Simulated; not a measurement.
```xyz
3
Lattice="0.0000 2.2292 2.2292 2.2292 0.0000 2.2292 2.2292 2.2292 0.0000" Properties=species:S:1:pos:R:3 pbc="T T T"
O     0.0000    0.0000    0.0000
Li    1.1146    1.1146    1.1146
Li    3.3437    3.3437    3.3437
```

- datasets: all-electron datasets in plane waves (scalar-relativistic, Gaussian nuclei)
- k mesh: 4×4×4
- empty bands: 143
- response cutoff: 200 eV
- frequencies: contour deformation
- q → 0 term: analytic weight of Carrier, Rohra and Görling
- band sums: cut at the band count

A G0W0 run gave a mean-field gap (from Γ to k = (0, -0.5, -0.5)) of 5.19 eV and a quasiparticle gap of 7.63 eV, with ε∞ = 2.8 on this mesh.

(1) Which functional supplied the orbitals?
A. PBE
B. r²SCAN

## Answers

(1) A. For comparison, on the same cell, mesh, edges, bands and response cutoff: r²SCAN 5.93 → 8.00 eV. Wave cutoffs: PBE 3300 eV, r²SCAN 4620 eV.

The cell is a model at fixed atoms and needn't be the relaxed known crystal. Points k are given in fractions of the reciprocal vectors. The mesh is coarse, so these are values at the stated settings, not converged ones. Band sums or response are cut, so the gap isn't at its basis limit. The gap is read on the mesh, and the crystal's band edges can lie off it. With r²SCAN or HSE06 the Kohn-Sham levels are generalised ones.
